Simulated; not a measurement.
## Ionic part of the dielectric constant of K$_{2}$PdBr$_{4}$, mode by mode

The calculation used an electronic-structure code, DFT PBE, scalar-relativistic, plane waves, PAW. Settings: 420 eV plane-wave cutoff, Γ-centred 6×6×6 mesh, fixed occupations. No spin polarisation. Phonons by linear response, acoustic sum rule imposed.

Space group I4/mmm (No. 139), tetragonal, a = 7.561 Å, c = 8.853 Å. K has 8 Br at 3.48 Å; around Pd lie 4 Br at 2.47 Å; Br has 1 Pd at 2.47 Å, 4 K at 3.48 Å and 2 Br at 3.49 Å.

The structure comes from a generated guess, relaxed at this level; another structure or a mixture of phases may lie lower.

The primitive cell has V = 253.05 Å³ and ε∞,zz = 2.413. Each polar mode adds Δε = (4.92064×10⁷/V)·S/ν² along z, with S its oscillator strength in e²/amu, ν in cm⁻¹ and V in Å³.

Q: From these modes, find each Δε and ε0,zz.
| ν (cm⁻¹) | S_zz (e²/amu) |
| --- | --- |
| 82.28 | 0.08077 |
| 112.84 | 0.02277 |

A:
```json
{"ν (cm⁻¹)": "82.28", "Δε": "2.32"}
{"ν (cm⁻¹)": "112.84", "Δε": "0.35"}
```

The sum is 2.67, so ε0,zz = 5.08; the run's tensor has 5.08.

Q: Where do the longitudinal modes lie for a wave vector along z?

A: At 102.02, 132.06 cm⁻¹. The Lyddane–Sachs–Teller product Π(ν_LO/ν_TO)² = 2.11 agrees with ε0/ε∞ = 2.11.

Time and hardware: the PBE phonon run behind this took 8.5 min (wall time) on 3 threads of Arm Neoverse V1, with a peak memory of 4.3 GiB. Command: `dft run input.yaml --threads 3 --pin off --max-ram 7680MiB --backend cpu --events-out ev --progress --plain --runs-dir out`. The host was shared, so the time is rough. The program was a development build.
